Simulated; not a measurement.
Theory: DFT PBE, scalar-relativistic, plane waves, PAW. Settings: cutoff 420 eV, Γ-centred meshes spaced at most about 0.3 Å⁻¹ (2π included), Gaussian smearing. No spin polarisation in the final relaxations.

All energies are static (0 K, no zero-point motion).

Two forms of Sn₂GeO₃ were relaxed alike.

A.

```yaml
crystal:
  lattice:
    - [3.79208, 0.00000, 0.00000]
    - [0.00000, 3.79208, 0.00000]
    - [0.00000, 0.00000, 14.72424]
  atoms:
    - { symbol: Sn, position: [0.00000, 0.50000, 0.90555] }
    - { symbol: Sn, position: [0.00000, 0.50000, 0.25568] }
    - { symbol: Sn, position: [0.50000, 0.00000, 0.09445] }
    - { symbol: Sn, position: [0.50000, 0.00000, 0.74432] }
    - { symbol: Ge, position: [0.00000, 0.50000, 0.56602] }
    - { symbol: Ge, position: [0.50000, 0.00000, 0.43398] }
    - { symbol: O, position: [0.50000, 0.50000, 0.82510] }
    - { symbol: O, position: [0.50000, 0.50000, 0.17490] }
    - { symbol: O, position: [0.50000, 0.50000, 0.50000] }
    - { symbol: O, position: [0.00000, 0.00000, 0.82510] }
    - { symbol: O, position: [0.00000, 0.00000, 0.17490] }
    - { symbol: O, position: [0.00000, 0.00000, 0.50000] }
```

B.

```yaml
crystal:
  lattice:
    - [4.01779, 0.00000, 0.00000]
    - [0.00000, 10.65865, 0.00000]
    - [0.00000, 0.00000, 4.98618]
  atoms:
    - { symbol: Sn, position: [0.00000, 0.83397, 0.23714] }
    - { symbol: Sn, position: [0.00000, 0.16603, 0.23714] }
    - { symbol: Sn, position: [0.50000, 0.33397, 0.76286] }
    - { symbol: Sn, position: [0.50000, 0.66603, 0.76286] }
    - { symbol: Ge, position: [0.00000, 0.50000, 0.19931] }
    - { symbol: Ge, position: [0.50000, 0.00000, 0.80069] }
    - { symbol: O, position: [0.50000, 0.50000, 0.02794] }
    - { symbol: O, position: [0.50000, 0.83949, 0.01921] }
    - { symbol: O, position: [0.50000, 0.16051, 0.01921] }
    - { symbol: O, position: [0.00000, 0.33949, 0.98079] }
    - { symbol: O, position: [0.00000, 0.66051, 0.98079] }
    - { symbol: O, position: [0.00000, 0.00000, 0.97206] }
```

Question: Which arrangement of the elements on these sites is preferred, and by what margin?

Answer: B is lower, by 4 meV/atom. The two share one framework of sites and differ in which element sits where. A has space group P4/nmm (No. 129), 17.6 Å³/atom and a gap of 0.85 eV on its mesh; B has space group Pmmn (No. 59), 17.8 Å³/atom and a gap of 0.74 eV. Counting O atoms around Ge and Sn (those within 1.25 times the shortest such distance or 1.15 times the sum of covalent radii, 1.27 where that leaves under three), A and B both have Sn 4, Ge 4. In A, Sn on its first site has 4 O at 2.24 Å; Ge has 4 O at 2.13 Å; O on a site of symmetry 2mm has 4 Sn at 2.24 Å and 4 O at 2.68 Å; 2 more sites not described. In B, Sn is surrounded by 4 O at 2.21–2.28 Å; Ge is surrounded by 2 O at 2.03 Å and 2 O at 2.18 Å; around O on a site of symmetry mm2 lie 2 Ge at 2.18 Å, 2 Sn at 2.21 Å and 4 O at 2.65 Å; 1 more site not described. Both come from invented guesses. A third cell relaxed alike, in Pmn2_1, lies 5 meV/atom below the lower of the two; the P4/nmm cell fell into it when its atoms were moved at random.

Weakly bound directions are ill-defined at this level, which has no dispersion term (P4/nmm, Pmmn), and this can change margins and order among such cells. Kohn–Sham gaps at this level usually fall short of measured ones. Cells relaxed within their symmetry can be saddle points; a later kick test found a lower structure for Sn2GeO3 P4/nmm.

Timing: 3 of the runs behind this (PBE cell relaxation; inputs of 12 atoms) took 19 s to 12 min of wall time each, on 1 to 4 threads of Arm Neoverse V2. Launch command of the longest: `dft run input.yaml --threads 1 --pin off --max-ram 2560MiB --backend cpu --events-out ev --progress --plain --runs-dir out`. The hosts were shared, so the times are rough. The program was a development build.
